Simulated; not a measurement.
# What DFT gives for VH2

```
CELL_PARAMETERS angstrom
0.00726 2.14876 2.15091
2.15553 -0.00781 2.16597
2.13542 2.14370 0.01231
ATOMIC_POSITIONS crystal
H 0.97972 0.04386 0.98883
V 0.23344 0.18076 0.33037
H 0.69096 0.74133 0.80875
```

Single point with a composed functional ({exchange: rpw86, correlation: lyp}), no spin polarisation. Cutoff 420 eV, PAW datasets, 7×7×7 (shifted by 0.5, 0, 0.5 steps) k mesh, fermi-dirac filling (width 0.1 eV).

**Charges.** Bader charges in e: V +0.96, H -0.51 to -0.45. In the mean V gives up most and H takes most.
**Stress.** The pressure is -0.9 GPa (compression positive), so with the atoms held at these fractions the cell would first shrink; the forces are large, so a full relaxation may end otherwise. The principal stresses -6.0, -1.9, 5.3 GPa differ, so its shape would change too.
**Forces.** The largest is on H1: 1.27 eV/Å, components (0.73, 0.59, -0.85). It makes 168° with the line to a nearest neighbour, V2 at 1.64 Å, pointing away from it.
**At the Fermi level.** It is a metal, with about 1.9 states/eV a cell as the mean within 0.25 eV of the Fermi level, mostly V d (98 %).
**Contacts.** H–V at 1.64 Å: least valence density 0.66 e/Å³ and ELF 0.31 there. H–H at 1.75 Å: least valence density 0.27 e/Å³ and ELF 0.31 there. Both are smooth PAW fields, read partly inside the augmentation spheres.

Origin: a cell with a point defect, so it need not be a known compound. Caveats: no spin polarisation, so a magnetic state may lie lower; the k mesh is coarse if the cell is a metal; forces of this functional can be a tenth off on these datasets.

Timing: the run behind this (3 atoms in its input) needed 32 s of wall time on one thread (processor not recorded). The program was a development build.
